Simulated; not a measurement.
# Trial structures of Mg5Te3: starts and ends

Level of theory: DFT PBE, scalar-relativistic, plane waves, PAW. All cells share a 420 eV cutoff and Γ-centred k meshes spaced about 0.3 Å⁻¹ or finer (0.25 for metals, 2π included). No spin polarisation in the final relaxations.

Each guess was relaxed in cell and atoms at zero pressure, within the symmetry of its start. These are static total energies at zero pressure. Coordination counts Te atoms around Mg (those within 1.25 times the shortest such distance or 1.15 times the sum of covalent radii, 1.27 where that leaves under three; a plus sign parts nearer from farther groups; the shortest distance is added where it exceeds 1.18 times the sum of covalent radii; a slash parts the counts of unlike sites).

```
guess                            made from  start group  V start (Å³/atom)  end group  V end (Å³/atom)  coordination at the end  gap on mesh (eV)  E over the lowest end (meV/atom)
    1  a cell proposed by chemical analogy        P-3m1               23.3      P-3m1             28.1      Mg 3/6/6 from 4.7 Å                 0                                 0
    2                          random cell        Pm-3m               23.9      Pm-3m             27.3     Mg 4/6/12 from 4.3 Å                 0                               105
    3                          Zn5Pd3 type       P4/mmm               22.5     P4/mmm             25.4               Mg 2/4/4+4                 0                               136
    4                          Ti3Al5 type         Pmmm               24.7          ?                ?                        ?                 ?                                 ?
    5  a cell proposed by chemical analogy       I4/mcm               22.5     I4/mcm             25.2                   Mg 5/6                 0                                21
```

Guess 4 as it starts:

```xyz
8
Lattice="4.5250 0.0000 0.0000 0.0000 4.6560 0.0000 0.0000 0.0000 9.3763" Properties=species:S:1:pos:R:3 pbc="T T T"
Mg    0.0000    0.0000    4.6882
Mg    0.0000    0.0000    0.0000
Mg    2.2625    2.3280    0.0000
Mg    2.2625    0.0000    6.9594
Mg    2.2625    0.0000    2.4169
Te    0.0000    2.3280    7.1735
Te    0.0000    2.3280    2.2028
Te    2.2625    2.3280    4.6882
```

**Question.** Fill in the missing row: what does this guess relax into, and where does it rank?

**Answer.** It ends in space group Pmmm (No. 47), with a = 4.120 Å, b = 4.371 Å, c = 11.230 Å, 25.3 Å³/atom and no gap. It lies 103 meV/atom over the lowest end, above guess 5 and within the noise of guess 2. Counting Te atoms around Mg, this end has Mg 4/6 and the lowest (guess 1) has Mg 3/6/6 from 4.7 Å.

```
CELL_PARAMETERS angstrom
4.11963 0.00000 0.00000
0.00000 4.37105 0.00000
0.00000 0.00000 11.23000
ATOMIC_POSITIONS crystal
Mg 0.00000 0.00000 0.50000
Mg 0.00000 0.00000 0.00000
Mg 0.50000 0.50000 0.00000
Mg 0.00000 0.50000 0.73296
Mg 0.00000 0.50000 0.26704
Te 0.50000 0.00000 0.80329
Te 0.50000 0.00000 0.19671
Te 0.50000 0.50000 0.50000
```

The zero of energy is the elements' standard structures at the same level; no fitted shifts are applied.

**Question.** Is the lowest end bound against the elements?

**Answer.** Yes: its formation energy is −0.48 eV/atom. It lies below the elements, which doesn't yet make it stable against other compounds or structures.

The k mesh leaves some 4 meV/atom of noise in the energy of each metallic cell. Spin–orbit coupling, which can matter for Te, is left out. The reference form of Te is held partly by dispersion forces, which this level lacks. The P-3m1 cell has imaginary phonons, to 53i cm⁻¹ on its k mesh, which in a cell without a gap can be an artefact. Without a clear test, and held by symmetry: I4/mcm, Pmmm, Pm-3m and P4/mmm. A lower structure may well exist outside this small set. Some types were kept out of the candidates beforehand, so the set may lack a known form.

All the relaxed cells are gapless, as electron counting suggests: Mg5Te3 holds more magnesium than telluride anions need for charge balance, so the surplus valence electrons probably occupy Mg-derived, partly Te-hybridised bands. The metallic character therefore need not be blamed on the usual underestimation of gaps.

In the lowest end, one kind of Mg has its nearest Te only at 4.7 Å, too far for a Mg–Te bond. This suggests a division into telluride-like and magnesium-like regions, with the surplus electrons serving Mg–Mg bonding. Such a division isn't enough by itself: the Pm-3m end also has Mg remote from Te, yet lies 105 meV/atom higher. Nor does packing density set the order, since the I4/mcm end is the densest but only second in energy.

The negative formation energy mainly reflects the strength of ionic Mg–Te bonding, which any magnesium telluride would share. The harder test is decomposition into MgTe and Mg metal, which probably is favourable for so Mg-rich a composition.

Run times: 10 of the runs behind this (PBE cell relaxation; inputs of 8 to 16 atoms) needed 5.8 s to 3 min of wall time each (median 63 s), on one thread of Intel Xeon 6975P-C (Granite Rapids). Launch command: `dft run input.yaml --threads 1 --pin off --max-ram 2560MiB --backend cpu --events-out ev --progress --plain --runs-dir out`. The hosts were shared with other jobs. The program was a development build.
